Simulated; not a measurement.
Stability test of a Y₃Re cell

All numbers below come from an electronic-structure code, DFT PBE, scalar-relativistic, plane waves, PAW. Settings: cutoff 420 eV, Γ-centred mesh 8×8×8 on the computed 8-atom cell, Gaussian smearing of 0.10 eV; no spin polarisation.

The cell below (8 atoms, Pm-3n (No. 223)) is relaxed within its symmetry. It is a trial structure, and others of Y₃Re can lie lower.

```xyz
8
Lattice="5.8376 0.0000 0.0000 0.0000 5.8376 0.0000 0.0000 0.0000 5.8376" Properties=species:S:1:pos:R:3 pbc="T T T"
Y     0.0000    2.9188    1.4594
Y     0.0000    2.9188    4.3782
Y     1.4594    0.0000    2.9188
Y     4.3782    0.0000    2.9188
Y     2.9188    4.3782    0.0000
Y     2.9188    1.4594    0.0000
Re    0.0000    0.0000    0.0000
Re    2.9188    2.9188    2.9188
```

For the test it was strained at random by about 1.5 %, the atoms were moved at random (σ = 0.10 Å), and all was relaxed without symmetry on a coarse k mesh with 0.1 eV smearing.

For metals, differences of a few meV/atom aren't resolved. Spin–orbit coupling is left out.

Question: Is the structure stable against such a distortion?

Answer: It doesn't return. The energy falls by 239 meV/atom on that mesh, the volume changes by +8.2 %, and the end has space group Cc (No. 9) at a loose tolerance.

Cost: 3 runs of about 11 core-minutes in all, on Intel Xeon Platinum 8375C (Ice Lake) (shared hosts).